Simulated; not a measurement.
# LaSi (FeB type): response to moved atoms and strain

How does LaSi (FeB type) push back when it is distorted? Each run changes the relaxed cell in one way.

Computed with an electronic-structure code (DFT r²SCAN, scalar-relativistic, plane waves, PAW, unless a step's input says otherwise).

2 further runs of the same task are left out: 2 that didn't finish.

## 1. The structure to begin with

It takes space group Pnma (No. 62, orthorhombic). Conventional cell: a = 8.494 Å, b = 4.010 Å, c = 6.074 Å, α = 90.00°, β = 90.00°, γ = 90.00°. Around La (site symmetry m) lie 7 Si at 3.16 to 3.31 Å. Around Si (site symmetry m) lie 2 Si at 2.51 Å and 7 La at 3.16 to 3.31 Å.

As a file:

```
CELL_PARAMETERS angstrom
8.49418 0.00000 0.00000
0.00000 4.01028 0.00000
0.00000 0.00000 6.07376
ATOMIC_POSITIONS crystal
La 0.82000 0.25000 0.11336
La 0.32000 0.25000 0.38664
La 0.18000 0.75000 0.88664
La 0.68000 0.75000 0.61336
Si 0.96689 0.25000 0.61593
Si 0.46689 0.25000 0.88407
Si 0.03311 0.75000 0.38407
Si 0.53311 0.75000 0.11593
```

An earlier run at r²SCAN left this cell at 25.862 Å³/atom and 0.02 GPa (4×8×6 mesh).

The changes: atom 4 (La) moved 0.2 Å along z; strain e1 = +0.03, atoms carried along; all atoms moved at random (σ = 0.1 Å), cell strained at random (1 %).

## 2. Atom 4 (La) moved 0.2 Å along z

input.yaml

```yaml
crystal:
  lattice:
    - [8.4941779604, 0.0, 0.0]
    - [0.0, 4.0102794965, 0.0]
    - [0.0, 0.0, 6.0737607087]
  atoms:
    - { symbol: La, position: [0.8200046519, 0.25, 0.1133621997] }
    - { symbol: La, position: [0.3200046519, 0.25, 0.3866378003] }
    - { symbol: La, position: [0.1799953481, 0.75, 0.8866378003] }
    - { symbol: La, position: [0.6799953481, 0.75, 0.6462907278] }
    - { symbol: Si, position: [-0.0331131426, 0.25, 0.6159307731] }
    - { symbol: Si, position: [0.4668868574, 0.25, 0.8840692269] }
    - { symbol: Si, position: [1.0331131426, 0.75, 0.3840692269] }
    - { symbol: Si, position: [0.5331131426, 0.75, 0.1159307731] }
basis:
  ecutwfc: 500
  ecutrho_ratio: 4
kpoints:
  mp_grid: { grid: [4, 8, 6] }
hamiltonian:
  xc: r2scan
scf:
  occupations: { method: gaussian, width: 0.05 }
output:
  forces: true
  stress: true
  eigenvalues: true
  write_density: true
  write_potential: true
  elf: true
  volumetric_format: npy
```

Started as:

```sh
> dft run input.yaml --threads 4 --pin off --max-ram 8192MiB --backend cpu --events-out ev --progress --plain --runs-dir out
```

The log of the run, shortened:

```text
Warning: RAYON_NUM_THREADS=4 ignored (pool sized by the plan → 4); use --threads N
[...]
Pseudopotentials: kind: paw
Pseudopotential: La, paw, valence charge 11, recommended cutoff 500 eV (meta_gga), La.paw
Pseudopotential: Si, paw, valence charge 4, recommended cutoff 500 eV (meta_gga), Si.paw
Functional definition: r2SCAN
[...]
Crystal: 8 atoms, lattice volume = 206.897 Å³
Basis set: ecut = 500 eV, 5235 PW (Γ), exchange–correlation on 256×120×180 points (64 copies of the dense FFT grid, shifted against one another)
Bands: 38, of which v1, the nominal top of the filled ones, is band 30 counted from 1 (29 counted from 0)
Symmetry: 2 space group operations
Space group: Pm (ITA 6), of the structure as read, at distance tolerance 5.9e-5 Å
k-points: 70 of 192 (time reversal used)
[...]
SCF iter   1: F=—  HF=-27620.971023 eV  |F-HF|=—  |Δ(HF+E_count)|=         —  Δρ=7.20e-3  dr2=1.36e-1  dr2_τ=2.92e-2  ethr=1.77e-3  ⟨swp⟩=7.2  Hψ=14396  notcnv=0  defer=14
[...]
SCF iter   8: F=-27621.226384 eV  HF=-27621.226384 eV  |F-HF|=3.23e-9  |Δ(HF+E_count)|=   5.61e-8  Δρ=2.51e-6  dr2=3.11e-8  dr2_τ=2.82e-10  ethr=1.67e-10  ⟨swp⟩=19.7  Hψ=21970  notcnv=0
[...]
SCF converged after 8 iterations
Free energy (F): -27621.226384 eV
[...]
E sigma→0 (E₀):  -27621.221979 eV
Entropy (-TS):   -0.008808 eV (-1.101 meV/atom)
Fermi energy:    10.684861 eV
[...]
--- Forces (eV/Å), atoms counted from 1 ---
  atom   1  La    -0.01698709     0.00000000     0.33360623
  atom   2  La     0.07673517     0.00000000     0.10173797
  atom   3  La     0.02914145     0.00000000     0.05363151
  atom   4  La     0.20607482     0.00000000    -1.12350495
  atom   5  Si     0.07872741     0.00000000    -0.04391070
  atom   6  Si    -0.20821892     0.00000000     0.24331754
  atom   7  Si    -0.05709825     0.00000000     0.07383665
  atom   8  Si    -0.10835875     0.00000000     0.36128043
[...]
--- Stress (GPa, compression-positive) ---
        0.163943      -0.000000      -0.376981
       -0.000000       0.462071      -0.000000
       -0.376981      -0.000000       0.416319
  P = ⅓ Tr σ = 0.3474 GPa (3.474 kbar)
--- Band table (eV; the first three rows and the last of 70) ---
[...]
```

Wall time 11 s (4 threads of AMD EPYC 9R45 (Zen 5), shared host); peak memory 1.2 GiB.

This gives: volume 25.862 Å³/atom, pressure 0.35 GPa, a metal on this mesh.

Forces on the atoms, as numbers:

```csv
atom,x (eV/Å),y (eV/Å),z (eV/Å)
La1,-0.017,0.000,0.334
La2,0.077,0.000,0.102
La3,0.029,0.000,0.054
La4,0.206,0.000,-1.124
Si5,0.079,0.000,-0.044
Si6,-0.208,0.000,0.243
Si7,-0.057,0.000,0.074
Si8,-0.108,0.000,0.361
```

Density in a lattice plane of the grid's cell (edges 8.49 and 6.07 Å, at 0.250 of the third edge), which holds La and Si.

Ten even steps from '0' (0.06 e/Å³) to '9' (1.63 e/Å³):
```
000000001210011000122100
000000001210021100000000
110000001121221000000111
221000000111110000001121
011000000000000000001210
011000122100000000001210
111002689730000000000111
100014998972000000000011
000015988972000000000000
000002799841000000133210
000000233210000002799841
000000000000000015988972
000000000011100014998972
000000001111111002699730
```
Columns run along the first of these edges and rows up along the second, over one cell in 24 and 14 even steps from the bottom left corner. Atoms in the plane (fractional): La at (0.82, 0.11), La at (0.32, 0.39), Si at (0.97, 0.62), Si at (0.47, 0.88).

ELF in the same plane.

Ten even steps from '0' (0.07) to '9' (0.87):
```
232101489942258621466411
775211489945379852001246
998632379987799853246899
799852236899998521379986
369851000146875201489944
158621466411232101489942
465205998972013222479974
542018821795014432234666
221029810696014420000012
011017998982012202588510
013202577510011017988972
014420011112221028810696
014432235666542018820796
012212479974465205999972
```
Columns run along the first of these edges and rows up along the second, over one cell in 24 and 14 even steps from the bottom left corner. Atoms in the plane (fractional): La at (0.82, 0.11), La at (0.32, 0.39), Si at (0.97, 0.62), Si at (0.47, 0.88).

Both are smooth fields of the valence electrons: close to the nuclei they are not physical.

Outside the cores ELF peaks at 0.88 beside Si, off the lines to its neighbours, 1.0 Å from Si; 0.84 in the shell around Si, 1.0 Å from Si; 0.81 on the Si–Si line, 1.1 Å from Si.

## 3. Strain e1 = +0.03, atoms carried along

input.yaml, as its differences from that of step 2:

```diff
@@ -2,3 +2,3 @@
   lattice:
-    - [8.4941779604, 0.0, 0.0]
+    - [8.7490032992, 0.0, 0.0]
     - [0.0, 4.0102794965, 0.0]
@@ -9,3 +9,3 @@
     - { symbol: La, position: [0.1799953481, 0.75, 0.8866378003] }
-    - { symbol: La, position: [0.6799953481, 0.75, 0.6462907278] }
+    - { symbol: La, position: [0.6799953481, 0.75, 0.6133621997] }
     - { symbol: Si, position: [-0.0331131426, 0.25, 0.6159307731] }
@@ -27,5 +27 @@
   eigenvalues: true
-  write_density: true
-  write_potential: true
-  elf: true
-  volumetric_format: npy
```

Started as:

```sh
> dft run input.yaml --threads 4 --pin off --max-ram 8192MiB --backend cpu --events-out ev --progress --plain --runs-dir out
```

The log of the run, shortened:

```text
Warning: RAYON_NUM_THREADS=4 ignored (pool sized by the plan → 4); use --threads N
[...]
Pseudopotentials: kind: paw
Pseudopotential: La, paw, valence charge 11, recommended cutoff 500 eV (meta_gga), La.paw
Pseudopotential: Si, paw, valence charge 4, recommended cutoff 500 eV (meta_gga), Si.paw
Functional definition: r2SCAN
[...]
Crystal: 8 atoms, lattice volume = 213.104 Å³
Basis set: ecut = 500 eV, 5451 PW (Γ), exchange–correlation on 256×120×180 points (64 copies of the dense FFT grid, shifted against one another)
Bands: 38, of which v1, the nominal top of the filled ones, is band 30 counted from 1 (29 counted from 0)
Symmetry: 8 space group operations
Space group: Pnma (ITA 62), of the structure as read, at distance tolerance 6.0e-5 Å
k-points: 60 of 192
[...]
SCF converged after 8 iterations
Free energy (F): -27621.268435 eV
[...]
E sigma→0 (E₀):  -27621.264010 eV
Entropy (-TS):   -0.008851 eV (-1.106 meV/atom)
Fermi energy:    10.336383 eV
[...]
--- Forces (eV/Å), atoms counted from 1 ---
  atom   1  La    -0.06486426    -0.00000000    -0.00925945
  atom   2  La    -0.06486426     0.00000000     0.00925945
  atom   3  La     0.06486426    -0.00000000     0.00925945
  atom   4  La     0.06486426     0.00000000    -0.00925945
  atom   5  Si    -0.01909746    -0.00000000     0.05483654
  atom   6  Si    -0.01909746     0.00000000    -0.05483654
  atom   7  Si     0.01909746     0.00000000    -0.05483654
  atom   8  Si     0.01909746    -0.00000000     0.05483654
[...]
--- Stress (GPa, compression-positive) ---
       -3.587919       0.000000       0.000000
        0.000000      -1.369225      -0.000000
        0.000000      -0.000000      -1.174648
  P = ⅓ Tr σ = -2.0439 GPa (-20.439 kbar)
--- Band table (eV; the first three rows and the last of 60) ---
[...]
```

Run time: 5.7 s. Hardware: 4 threads of AMD EPYC 9R45 (Zen 5), shared host; peak memory 1.3 GiB.

This gives: volume 26.638 Å³/atom, pressure -2.04 GPa, a metal on this mesh.

Forces on the atoms, as numbers:

```csv
atom,x (eV/Å),y (eV/Å),z (eV/Å)
La1,-0.065,0.000,-0.009
La2,-0.065,0.000,0.009
La3,0.065,0.000,0.009
La4,0.065,0.000,-0.009
Si5,-0.019,0.000,0.055
Si6,-0.019,0.000,-0.055
Si7,0.019,0.000,-0.055
Si8,0.019,0.000,0.055
```

## 4. All atoms moved at random (σ = 0.1 Å), cell strained at random (1 %)

input.yaml

```yaml
crystal:
  lattice:
    - [8.554717995, -0.006779807, -0.0005453086]
    - [-0.003200889, 3.9721099096, -0.0268197485]
    - [-0.0003899229, -0.0406197959, 6.1703927278]
  atoms:
    - { symbol: La, position: [0.8097557107, 0.2734085405, 0.1033547485] }
    - { symbol: La, position: [0.3295500611, 0.2424360954, 0.3851933452] }
    - { symbol: La, position: [0.1733664013, 0.7594546318, 0.8993778941] }
    - { symbol: La, position: [0.6938349151, 0.7411881533, 0.6163004685] }
    - { symbol: Si, position: [-0.0506428093, 0.2437213317, 0.6393500542] }
    - { symbol: Si, position: [0.4859161583, 0.2316182805, 0.8499744301] }
    - { symbol: Si, position: [1.0292910191, 0.7575583154, 0.3886430663] }
    - { symbol: Si, position: [0.5289285436, 0.7506146515, 0.117805993] }
basis:
  ecutwfc: 500
  ecutrho_ratio: 4
kpoints:
  mp_grid: { grid: [4, 8, 6] }
hamiltonian:
  xc: r2scan
scf:
  occupations: { method: gaussian, width: 0.05 }
output:
  forces: true
  stress: true
  eigenvalues: true
```

Started as:

```sh
> dft run input.yaml --threads 4 --pin off --max-ram 8192MiB --backend cpu --events-out ev --progress --plain --runs-dir out
```

The log of the run, shortened:

```text
Warning: RAYON_NUM_THREADS=4 ignored (pool sized by the plan → 4); use --threads N
[...]
Pseudopotentials: kind: paw
Pseudopotential: La, paw, valence charge 11, recommended cutoff 500 eV (meta_gga), La.paw
Pseudopotential: Si, paw, valence charge 4, recommended cutoff 500 eV (meta_gga), Si.paw
Functional definition: r2SCAN
[...]
Crystal: 8 atoms, lattice volume = 209.662 Å³
Basis set: ecut = 500 eV, 5327 PW (Γ), exchange–correlation on 256×120×192 points (64 copies of the dense FFT grid, shifted against one another)
Bands: 38, of which v1, the nominal top of the filled ones, is band 30 counted from 1 (29 counted from 0)
Symmetry: 1 space group operations
Space group: P1 (ITA 1), of the structure as read, at distance tolerance 5.9e-5 Å
k-points: 100 of 192 (time reversal used)
[...]
SCF converged after 8 iterations
Free energy (F): -27620.762945 eV
[...]
E sigma→0 (E₀):  -27620.759242 eV
Entropy (-TS):   -0.007405 eV (-0.926 meV/atom)
Fermi energy:    10.487604 eV
[...]
--- Forces (eV/Å), atoms counted from 1 ---
  atom   1  La     0.48265188    -0.45792273     0.69292259
  atom   2  La    -0.52627546     0.22294240     0.05421442
  atom   3  La     0.30758353    -0.18460063    -0.34304171
  atom   4  La    -0.79984425     0.05353361    -0.48971365
  atom   5  Si     1.37609113     0.13117050    -0.63640595
  atom   6  Si    -1.04898130     0.32623725     1.05584946
  atom   7  Si     0.13719123    -0.09655861     0.28914035
  atom   8  Si     0.07158082     0.00519483    -0.62298528
[...]
--- Stress (GPa, compression-positive) ---
        0.531856      -0.448127      -0.152507
       -0.448127       1.465048       0.595941
       -0.152507       0.595941      -2.381631
  P = ⅓ Tr σ = -0.1282 GPa (-1.282 kbar)
--- Band table (eV; the first three rows and the last of 100) ---
[...]
```

It took 13 s on 4 threads of AMD EPYC 9R45 (Zen 5), shared host; peak memory 1.4 GiB.

In short: volume 26.208 Å³/atom, pressure -0.13 GPa, a metal on this mesh.

Forces on the atoms, as numbers:

```csv
atom,x (eV/Å),y (eV/Å),z (eV/Å)
La1,0.483,-0.458,0.693
La2,-0.526,0.223,0.054
La3,0.308,-0.185,-0.343
La4,-0.800,0.054,-0.490
Si5,1.376,0.131,-0.636
Si6,-1.049,0.326,1.056
Si7,0.137,-0.097,0.289
Si8,0.072,0.005,-0.623
```

## 5. Results

| change | change of free energy (meV/atom) | largest force (eV/Å) | largest change of stress (GPa) |
| --- | --- | --- | --- |
| atom 4 (La) moved 0.2 Å along z | 14.16 | 1.142 | 0.43 |
| strain e1 = +0.03, atoms carried along | 8.90 | 0.066 | 3.61 |
| all atoms moved at random (σ = 0.1 Å), cell strained at random (1 %) | 72.09 | 1.524 | 2.39 |

Moving atom 4 by 0.20 Å meets a restoring force of 1.116 eV/Å along the move, a force constant of about 5.6 eV/Å². The strain e1 = +0.03 changes that stress component by -3.61 GPa (compression positive), a ratio of 120 GPa; that is a secant over a finite strain with the atoms carried along, not the elastic constant. No change lowers the energy by more than 0.5 meV/atom; other distortions weren't tried.
